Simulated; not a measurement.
GaB3Sb4 as one 8-atom ordering (P-43m) on the zincblende lattice: a relaxation of cell and atoms (PBE). The start is a rough guess from atomic radii.

```yaml
crystal:
  lattice:
    - [5.3553278919, 0.0, 0.0]
    - [0.0, 5.3553278919, 0.0]
    - [0.0, 0.0, 5.3553278919]
  atoms:
    - { symbol: B, position: [0.5, 0.0, 0.0] }
    - { symbol: Sb, position: [0.75, 0.25, 0.25] }
    - { symbol: B, position: [0.0, 0.5, 0.0] }
    - { symbol: Sb, position: [0.25, 0.75, 0.25] }
    - { symbol: B, position: [0.0, 0.0, 0.5] }
    - { symbol: Sb, position: [0.25, 0.25, 0.75] }
    - { symbol: Ga, position: [0.5, 0.5, 0.5] }
    - { symbol: Sb, position: [0.75, 0.75, 0.75] }
kpoints:
  mp_grid: { grid: [4, 4, 4] }
hamiltonian:
  xc: pbe
scf:
  occupations: { method: fermi_dirac, width: 0.02 }
relax:
  f_tol: 0.005
  cell: {}
```

The trajectory has 6 recorded frames, each with fractional positions and then forces in eV/Å along x, y and z. Some frames, the last among them, repeat a geometry solved again on a basis re-selected at its cell; pressure is positive in compression.

Step 1: energy 0.0 meV/atom from step 1, largest force component 2.361 eV/Å, pressure +11.00 GPa; a = 5.355 Å, b = 5.355 Å, c = 5.355 Å, α = 90.00°, β = 90.00°, γ = 90.00°
```
B  0.5000 0.0000 0.0000     0.000   0.000   0.000
Sb 0.7500 0.2500 0.2500     2.361  -2.361  -2.361
B  0.0000 0.5000 0.0000     0.000   0.000   0.000
Sb 0.2500 0.7500 0.2500    -2.361   2.361  -2.361
B  0.0000 0.0000 0.5000     0.000   0.000   0.000
Sb 0.2500 0.2500 0.7500    -2.361  -2.361   2.361
Ga 0.5000 0.5000 0.5000     0.000   0.000   0.000
Sb 0.7500 0.7500 0.7500     2.361   2.361   2.361
```

Step 2: energy -162.4 meV/atom from step 1, largest force component 0.674 eV/Å, pressure +2.70 GPa; a = 5.453 Å, b = 5.453 Å, c = 5.453 Å, α = 90.00°, β = 90.00°, γ = 90.00°
```
B  0.5000 0.0000 0.0000     0.000   0.000   0.000
Sb 0.7710 0.2290 0.2290    -0.674   0.674   0.674
B  0.0000 0.5000 0.0000     0.000   0.000   0.000
Sb 0.2290 0.7710 0.2290     0.674  -0.674   0.674
B  0.0000 0.0000 0.5000     0.000   0.000   0.000
Sb 0.2290 0.2290 0.7710     0.674   0.674  -0.674
Ga 0.5000 0.5000 0.5000     0.000   0.000   0.000
Sb 0.7710 0.7710 0.7710    -0.674  -0.674  -0.674
```

Step 3: energy -183.3 meV/atom from step 1, largest force component 0.077 eV/Å, pressure +0.37 GPa; a = 5.504 Å, b = 5.504 Å, c = 5.504 Å, α = 90.00°, β = 90.00°, γ = 90.00°
```
B  0.5000 0.0000 0.0000     0.000   0.000   0.000
Sb 0.7659 0.2341 0.2341    -0.077   0.077   0.077
B  0.0000 0.5000 0.0000     0.000   0.000   0.000
Sb 0.2341 0.7659 0.2341     0.077  -0.077   0.077
B  0.0000 0.0000 0.5000     0.000   0.000   0.000
Sb 0.2341 0.2341 0.7659     0.077   0.077  -0.077
Ga 0.5000 0.5000 0.5000     0.000   0.000   0.000
Sb 0.7659 0.7659 0.7659    -0.077  -0.077  -0.077
```

Step 4: energy -183.6 meV/atom from step 1, largest force component 0.001 eV/Å, pressure +0.05 GPa; a = 5.512 Å, b = 5.512 Å, c = 5.512 Å, α = 90.00°, β = 90.00°, γ = 90.00°
```
B  0.5000 0.0000 0.0000     0.000   0.000   0.000
Sb 0.7652 0.2348 0.2348     0.001  -0.001  -0.001
B  0.0000 0.5000 0.0000     0.000   0.000   0.000
Sb 0.2348 0.7652 0.2348    -0.001   0.001  -0.001
B  0.0000 0.0000 0.5000     0.000   0.000   0.000
Sb 0.2348 0.2348 0.7652    -0.001  -0.001   0.001
Ga 0.5000 0.5000 0.5000     0.000   0.000   0.000
Sb 0.7652 0.7652 0.7652     0.001   0.001   0.001
```

Step 5: energy -183.6 meV/atom from step 1, largest force component 0.001 eV/Å, pressure +0.01 GPa; a = 5.513 Å, b = 5.513 Å, c = 5.513 Å, α = 90.00°, β = 90.00°, γ = 90.00°
```
B  0.5000 0.0000 0.0000     0.000   0.000   0.000
Sb 0.7652 0.2348 0.2348     0.001  -0.001  -0.001
B  0.0000 0.5000 0.0000     0.000   0.000   0.000
Sb 0.2348 0.7652 0.2348    -0.001   0.001  -0.001
B  0.0000 0.0000 0.5000     0.000   0.000   0.000
Sb 0.2348 0.2348 0.7652    -0.001  -0.001   0.001
Ga 0.5000 0.5000 0.5000     0.000   0.000   0.000
Sb 0.7652 0.7652 0.7652     0.001   0.001   0.001
```

Step 6: energy -184.5 meV/atom from step 1, largest force component 0.001 eV/Å, pressure +0.03 GPa; a = 5.513 Å, b = 5.513 Å, c = 5.513 Å, α = 90.00°, β = 90.00°, γ = 90.00°
```
B  0.5000 0.0000 0.0000     0.000   0.000   0.000
Sb 0.7652 0.2348 0.2348     0.001  -0.001  -0.001
B  0.0000 0.5000 0.0000     0.000   0.000   0.000
Sb 0.2348 0.7652 0.2348    -0.001   0.001  -0.001
B  0.0000 0.0000 0.5000     0.000   0.000   0.000
Sb 0.2348 0.2348 0.7652    -0.001  -0.001   0.001
Ga 0.5000 0.5000 0.5000     0.000   0.000   0.000
Sb 0.7652 0.7652 0.7652     0.001   0.001   0.001
```

The walk took 5 steps, besides SCFs solved again on a fresh basis, and changed the volume by +9.1 %. The last SCF, on a fresh basis, lies 185 meV an atom below the first. Final cell: the symmetry is P-43m (No. 215, cubic); conventional cell a = 5.513 Å, 20.94 Å³ an atom. B has 4 Sb at 2.34 Å; Sb has 3 B at 2.34 Å and 1 Ga at 2.53 Å; Ga has 4 Sb at 2.53 Å.

Run as `dft run input.yaml --threads 4 --pin off --max-ram 6451MiB --backend cpu --events-out ev --progress --plain --runs-dir out`. It took 9 s on 4 threads of Intel(R) Xeon(R) Platinum 8259CL CPU @ 2.50GHz (Skylake/Cascade Lake), on a shared host; peak host memory 0.59 GiB.

No spin polarisation. The prototype was imposed, so other structures may be more stable.
